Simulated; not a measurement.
HfC:

```
CELL_PARAMETERS angstrom
-1.39667 2.49718 1.84734
1.39667 -2.49718 1.84734
1.39667 2.49718 -1.84734
ATOMIC_POSITIONS crystal
Hf 0.98471 0.98471 0.00000
C 0.67945 0.17945 0.50000
```

The cell was built by a generator and needn't be a form met in nature.

A run of the program on this cell left the log below. Logs are shortened: lines on timing, memory, paths and dates and some standing lists are left out, and cuts for length are marked.

```text
Warning: RAYON_NUM_THREADS=2 ignored (pool sized by the plan → 2); use --threads N
Engine: dft, x86_64-unknown-linux-gnu
Pseudopotentials: kind: paw
Pseudopotential: Hf, paw, valence charge 26, recommended cutoff 420 eV (normal), Hf.paw
Pseudopotential: C, paw, valence charge 4, recommended cutoff 420 eV (normal), C.paw
Functional definition: PBE
  parameter kappa = 0.804
  parameter beta = 0.06672455060314922
  exchange = pbe_x(kappa = kappa, mu = beta*pi^2/3)
  correlation = pbe_c(beta = beta)
Crystal: 2 atoms, lattice volume = 25.772 Å³
Basis set: ecut = 420 eV, 515 PW (Γ), exchange–correlation on 48×48×48 points (8 copies of the dense FFT grid, shifted against one another)
Bands: 19, of which v1, the nominal top of the filled ones, is band 15 counted from 1 (14 counted from 0)
Symmetry: 4 space group operations
Space group: Imm2 (ITA 44), of the structure as read, at distance tolerance 3.0e-5 Å
k-points: 280 of 1728 (time reversal used)
Non-local potential: Hf, projectors of the file, l = 0: 3, l = 1: 2, l = 2: 2, l = 3: 3
Non-local potential: C, projectors of the file, l = 0: 2, l = 1: 2, l = 2: 1
PAW form: soft (Blöchl's): semilocal exchange-correlation on the pseudo side does not see the compensation charge
PAW one-centre angular grid: Hf, 590 points (default); XC on 64 Gauss nodes
PAW one-centre angular grid: C, 110 points (default); XC on 64 Gauss nodes
Initial density: superposition of atomic densities (neutral atoms: chi_scale 0, normalization atom), corrected by the library's trained network
Initial wavefunctions: pseudopotential atomic-orbital guess
Functional: x = pbe(κ = 0.804, μ = 0.2195149727645171), c = pbe(β = 0.06672455060314922)
SCF iter   1: F=—  HF=-15969.772541 eV  |F-HF|=—  |Δ(HF+E_count)|=         —  Δρ=1.03e-2  dr2=2.22e-2  ethr=1.77e-3  ⟨swp⟩=5.3  Hψ=23467  notcnv=0
preconditioner: auto → none  [insulator: Δε(μ)=0.450 eV  Ē_g=17.786 eV  σ=0.016 eV  W_gap=1.00  n_scr=10 (ndim 8)  ℏωp=38.7 eV  f_vac=0.000  D(μ)=0.00/eV (n_scr^D=0)  ε∞_Penn≈5.7]
SCF iter   2: F=—  HF=-15969.766897 eV  |F-HF|=—  |Δ(HF+E_count)|=   5.64e-3  Δρ=4.02e-3  dr2=2.56e-3  ethr=7.40e-5  ⟨swp⟩=2.0  Hψ=9777  notcnv=0
SCF iter   3: F=—  HF=-15969.766810 eV  |F-HF|=—  |Δ(HF+E_count)|=   8.71e-5  Δρ=6.59e-4  dr2=3.39e-5  ethr=8.53e-6  ⟨swp⟩=2.2  Hψ=9833  notcnv=0
SCF iter   4: F=—  HF=-15969.766858 eV  |F-HF|=—  |Δ(HF+E_count)|=   4.88e-5  Δρ=1.14e-4  dr2=2.16e-6  ethr=1.13e-7  ⟨swp⟩=2.0  Hψ=9267  notcnv=0
SCF iter   5: F=—  HF=-15969.766859 eV  |F-HF|=—  |Δ(HF+E_count)|=   4.77e-7  Δρ=3.38e-5  dr2=1.70e-7  ethr=7.19e-9  ⟨swp⟩=2.0  Hψ=9518  notcnv=0
SCF iter   6: F=-15969.766859 eV  HF=-15969.766859 eV  |F-HF|=2.13e-8  |Δ(HF+E_count)|=   2.37e-8  Δρ=9.50e-6  dr2=1.16e-8  ethr=3.33e-10  ⟨swp⟩=9.1  Hψ=40677  notcnv=0
SCF 1 converged in 6 iterations: F = -15969.766859 eV  dr2 = 1.16e-8
  Residual-converged pass: ⟨swp⟩=1.0  Hψ=6441  notcnv=0  max |occ|·‖R‖ = 7.0e-9 eV (tolerance 1.0e-8 eV)  dr2=1.16e-8  dr2_onsite=2.17e-8  max |Δocc| = 6.0e-72
  greatest PAW one-centre occupation: 0.998 electrons in one spin orbital (limit 2), on the Hf atom at site 0 (counted from 0), in its partial waves of l = 0
SCF converged after 6 iterations
Free energy (F): -15969.766859 eV
Harris-Foulkes:  -15969.766859 eV  (|F-HF|=2.13e-8)
Internal energy: -15969.766859 eV  (E = F + TS)
E sigma→0 (E₀):  -15969.766859 eV
Fermi energy:    19.842320 eV
--- Per-component energies (eV) ---
  E_band       = 97.074167
  E_kinetic    = 531.906995
  E_local      = -5358.166714  (includes V_loc(G=0)·N_el)
  E_nonlocal   = -1212.166678
  E_hartree    = 2532.178415
  E_xc         = -353.910284
  E_vxc        = -333.287785  (∫ρ·V_xc dr)
  E_paw        = -7032.267814  (= ΣΔE_a)
  E_vpaw       = 1404.425182  (= ΣTr[D̂ρ^β])
  E_aug_tail   = 0.000005  (compensation charges beyond the density's cutoff)
  E_ewald      = -5077.340785
  E_smearing   = -0.000000  (= −TS)
  E_closure    = 0.000000  (closes the sum)
  Σ components = -15969.766859   (vs F -15969.766859, Δ=0.00e0)
--- Forces (eV/Å), atoms counted from 1 ---
  atom   1  Hf     0.00000000     0.00000000    11.48436793
  atom   2  C      0.00000000     0.00000000   -11.48423646
  max |Σ_I F_I| component: 1.31e-4 eV/Å
--- Stress (GPa, compression-positive) ---
      167.103567       0.000000       0.000000
        0.000000     -23.746526       0.000000
        0.000000       0.000000      56.879475
  P = ⅓ Tr σ = 66.7455 GPa (667.455 kbar)
--- Band table (eV; the first three rows and the last of 280) ---
  k-point 0: bands = ["-41.4143", "-10.3132", "-10.0886", "-9.7850", "7.4984", "8.6686", "8.7217", "8.7381", "8.7875", "8.8161", "8.8735", "8.9351", "15.4690", "16.4917", "18.3544", "21.5897", "23.4701", "24.7292", "26.0093"]
  k-point 1: bands = ["-41.4055", "-10.3134", "-10.0933", "-9.9083", "7.6819", "8.6745", "8.7204", "8.7406", "8.7871", "8.8113", "8.8587", "8.9961", "15.6217", "16.5788", "18.1474", "21.4441", "22.6374", "25.0923", "26.2526"]
  k-point 2: bands = ["-41.3812", "-10.3702", "-10.1922", "-10.0890", "8.0926", "8.6893", "8.7187", "8.7485", "8.7826", "8.8017", "8.8235", "9.2492", "15.6659", "16.8901", "18.0146", "21.1444", "21.4573", "24.4721", "26.5632"]
  k-point 279: bands = ["-41.3795", "-10.5742", "-10.5477", "-9.8797", "8.3377", "8.7208", "8.7486", "8.7526", "8.7791", "8.7826", "8.8432", "9.9300", "14.5158", "16.3285", "18.8271", "22.8323", "25.2711", "26.3518", "26.5253"]
```

Q: Write the input and the command behind it.

A: Single point with PBE, no spin polarisation. The files as run (others can give the same):

input.yaml
```yaml
crystal:
  lattice:
    - [-1.39667323, 2.49718051, 1.84733673]
    - [1.39667323, -2.49718051, 1.84733673]
    - [1.39667323, 2.49718051, -1.84733673]
  atoms:
    - { symbol: Hf, position: [0.98471183, 0.98471183, 0.0] }
    - { symbol: C, position: [0.67945483, 0.17945483, 0.5] }
hamiltonian:
  xc: pbe
  pseudopotentials: { kind: paw }
kpoints:
  mp_grid: { grid: [12, 12, 12] }
scf:
  occupations: { method: gaussian, width: 0.016 }
output:
  forces: true
  stress: true
  eigenvalues: true
  write_density: true
  write_potential: true
  elf: true
  volumetric_format: npy
```

Potentials or basis: built-in PAW.
Command:
```sh
$ dft run input.yaml --threads 2 --pin off --max-ram 5632MiB --backend cpu --events-out ev --progress --plain --runs-dir out
```

Caveat: the pressure on the cell as given is tens of GPa; the pressure holds a Pulay correction of +0.4 GPa for the finite cutoff; spin-orbit coupling is left out, which moves the levels of the heavy elements; forces of over 1 eV/Å show positions far from the minimum, so gaps and moduli don't describe the material at rest.

Timing: the PBE single point behind this (2 atoms in its input) took 7.5 s of wall time on 2 threads of Intel Xeon at 2.7 GHz, with a peak memory of 0.47 GiB. The host was shared, so the time is rough. The program was a development build.
